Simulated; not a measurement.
Level of theory: DFT PBE, scalar-relativistic, plane waves, PAW. Cutoff 420 eV, Γ-centred meshes of about 0.25 Å⁻¹ or finer for metals and 0.3 Å⁻¹ for insulators (2π included), Gaussian smearing. No spin polarisation.

Structures of GaAs₃, relaxed with PBE:

A.

```cif
data_structure
_symmetry_space_group_name_H-M 'P3m1'
_symmetry_Int_Tables_number 156
_cell_length_a 3.9658
_cell_length_b 3.9658
_cell_length_c 6.7887
_cell_angle_alpha 90.000
_cell_angle_beta 90.000
_cell_angle_gamma 120.000
_cell_volume 92.47
loop_
_atom_site_label
_atom_site_type_symbol
_atom_site_symmetry_multiplicity
_atom_site_Wyckoff_symbol
_atom_site_fract_x
_atom_site_fract_y
_atom_site_fract_z
_atom_site_occupancy
Ga1 Ga 1 b 0.33333 0.66667 0.15095 1
As1 As 1 b 0.33333 0.66667 0.52472 1
As2 As 1 a 0.00000 0.00000 0.01800 1
As3 As 1 c 0.66667 0.33333 0.70132 1
```

B.

```cif
data_structure
_symmetry_space_group_name_H-M 'R3m:H'
_symmetry_Int_Tables_number 160
_cell_length_a 3.9327
_cell_length_b 3.9327
_cell_length_c 21.2688
_cell_angle_alpha 90.000
_cell_angle_beta 90.000
_cell_angle_gamma 120.000
_cell_volume 284.88
loop_
_atom_site_label
_atom_site_type_symbol
_atom_site_symmetry_multiplicity
_atom_site_Wyckoff_symbol
_atom_site_fract_x
_atom_site_fract_y
_atom_site_fract_z
_atom_site_occupancy
Ga1 Ga 3 a 0.33333 0.66667 0.05169 1
As1 As 3 a 0.33333 0.66667 0.17282 1
As2 As 3 a 0.00000 0.00000 0.00810 1
As3 As 3 a 0.00000 0.00000 0.23072 1
```

With PBE the energies per atom relative to A are: B +19 meV.

**Question.** What do the differences become with r2SCAN (500 eV) at these PBE geometries?

**Answer.** The order stays A < B.

| cell | group | coarse PBE screen (meV/atom, to 10) | PBE, fine mesh (meV/atom) | r2SCAN at the PBE cell (meV/atom) | r2SCAN pressure (GPa) | gap PBE (eV) | gap r2SCAN (eV) |
| --- | --- | --- | --- | --- | --- | --- | --- |
| A | P3m1 | 0 | 0 | 0 | -2.2 | 0.13 | 0.28 |
| B | R3m | 20 | 19 | 22 | -2.1 | 0.30 | 0.43 |

Energies count from A, gaps are read on the mesh, and pressure is positive in compression.

Weakly bound directions are ill-defined at this level, which has no dispersion term (P3m1, R3m), and this can change margins and order among such cells. Kohn–Sham gaps at this level usually fall short of measured ones. Small gaps are read on the mesh alone, and bands can cross between its points. Cells relaxed within their symmetry can be saddle points.

Wall-clock times with 4 atoms in the input, where recorded: r2SCAN single point (2 runs), 82 s to 2.5 min each; PBE cell relaxation (2 runs), 2.6 to 4.7 min each. They ran on one thread of Arm Neoverse V2. Launch command: `dft run input.yaml --threads 1 --pin off --max-ram 2560MiB --backend cpu --events-out ev --progress --plain --runs-dir out`. The times give a sense of scale, and aren't a controlled comparison. The hosts were shared with other jobs. The program was a development build.
